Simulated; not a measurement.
Input

```yaml
crystal:
  lattice:
    - [4.8846935344, 0.0, 0.0]
    - [-2.4423467672, 4.2302686905, 0.0]
    - [0.0, 0.0, 2.7428828196]
  atoms:
    - { symbol: Ta, position: [0.0, 1.0, 0.0] }
    - { symbol: Ta, position: [0.3333333333, 0.6666666667, 0.5] }
    - { symbol: Ta, position: [0.6666666667, 0.3333333333, 0.5] }
hamiltonian:
  xc: revpbe
  pseudopotentials:
    kind: paw
    paw:
      Ta: "pseudopotentials/Ta.paw"
basis:
  ecutwfc: 420
  fft_grid_basis: typed
kpoints:
  mp_grid: { grid: [10, 10, 15], shift: [0, 0, 0] }
magnetization:
  spin_polarized: false
scf:
  occupations: { method: fermi_dirac, width: 0.1 }
```

Terminal output

```
Engine: dft, aarch64-unknown-linux-gnu
Pseudopotentials: kind: paw
Pseudopotential: Ta, paw, valence charge 13, recommended cutoff 420 eV (normal) 
Functional definition: revPBE
  parameter kappa = 1.245
  parameter beta = 0.06672455060314922
  exchange = pbe_x(kappa = kappa, mu = beta*pi^2/3)
  correlation = pbe_c(beta = beta)
Crystal: 3 atoms, lattice volume = 56.678 Å³
Basis set: ecut = 420 eV, 1107 PW (Γ)
Bands: 24, of which v1, the nominal top of the filled ones, is band 20 counted from 1 (19 counted from 0)
Symmetry: 24 space group operations
Space group: P6/mmm (ITA 191), of the structure as read, at distance tolerance 3.8e-5 Å
k-points: 112 of 1500
Non-local potential: Ta, projectors of the file, l = 0: 3, l = 1: 2, l = 2: 2, l = 3: 1
PAW form: soft (Blöchl's): semilocal exchange-correlation on the pseudo side does not see the compensation charge
PAW frozen core: Ta, regenerated for the run's functional, and the local potential with it (the file was generated under x = pbe(κ = 0.804, μ = 0.2195149727645171), c = pbe(β = 0.06672455060314922))
PAW one-centre angular grid: Ta, 590 points (default); XC on 64 Gauss nodes
Initial density: superposition of atomic densities (neutral atoms: chi_scale 0, normalization atom), corrected by the library's trained network
Initial wavefunctions: pseudopotential atomic-orbital guess
Functional: x = revpbe(κ = 1.245, μ = 0.2195149727645171), c = pbe(β = 0.06672455060314922)
SCF iter   1: F=—  HF=-29822.953386 eV  |F-HF|=—  |Δ(HF+E_count)|=         —  Δρ=9.97e-3  dr2=1.06e-1  ethr=1.77e-3  ⟨swp⟩=4.7  Hψ=11233  notcnv=0
SCF iter   2: F=—  HF=-29822.947797 eV  |F-HF|=—  |Δ(HF+E_count)|=   5.59e-3  Δρ=6.63e-3  dr2=5.91e-2  ethr=2.73e-4  ⟨swp⟩=1.0  Hψ=3585  notcnv=0
SCF iter   3: F=—  HF=-29822.940646 eV  |F-HF|=—  |Δ(HF+E_count)|=   7.15e-3  Δρ=1.12e-3  dr2=7.74e-4  ethr=1.51e-4  ⟨swp⟩=2.0  Hψ=3321  notcnv=0
SCF iter   4: F=—  HF=-29822.940594 eV  |F-HF|=—  |Δ(HF+E_count)|=   5.17e-5  Δρ=2.04e-4  dr2=1.62e-5  ethr=1.99e-6  ⟨swp⟩=2.0  Hψ=3543  notcnv=0
SCF iter   5: F=—  HF=-29822.940595 eV  |F-HF|=—  |Δ(HF+E_count)|=   3.00e-7  Δρ=3.25e-5  dr2=5.20e-7  ethr=4.16e-8  ⟨swp⟩=2.6  Hψ=4462  notcnv=0
SCF iter   6: F=-29822.940595 eV  HF=-29822.940595 eV  |F-HF|=5.43e-9  |Δ(HF+E_count)|=   3.15e-8  Δρ=7.12e-6  dr2=1.88e-8  ethr=2.56e-10  ⟨swp⟩=3.0  Hψ=6064  notcnv=0
SCF 1 converged in 6 iterations: F = -29822.940595 eV  dr2 = 1.88e-8
SCF converged after 6 iterations
Free energy (F): -29822.940595 eV
Harris-Foulkes:  -29822.940595 eV  (|F-HF|=5.43e-9)
Internal energy: -29822.837746 eV  (E = F + TS)
E sigma→0 (E₀):  -29822.889170 eV
Entropy (-TS):   -0.102849 eV (-34.283 meV/atom)
Fermi energy:    18.029051 eV
--- Per-component energies (eV) ---
  E_band       = -348.185401
  E_kinetic    = 1094.935206
  E_local      = -1739.596710  (includes V_loc(G=0)·N_el)
  E_nonlocal   = 41.960606
  E_hartree    = 600.548662
  E_xc         = -654.808150
  E_vxc        = -610.197844  (∫ρ·V_xc dr)
  E_paw        = -25215.542322  (= ΣΔE_a)
  E_vpaw       = -336.384132  (= ΣTr[D̂ρ^β])
  E_aug_tail   = 0.000427  (compensation charges beyond the density's cutoff)
  E_ewald      = -3950.277652
  E_core_change = -0.057814  (= ΣΔE_core)
  E_smearing   = -0.102849  (= −TS)
  E_closure    = 0.000000  (closes the sum)
  Σ components = -29822.940595   (vs F -29822.940595, Δ=0.00e0)
```

Time and hardware: the run behind this (3 atoms in its input) took 2.4 s of wall time on 2 threads (processor not recorded). The program was a development build.
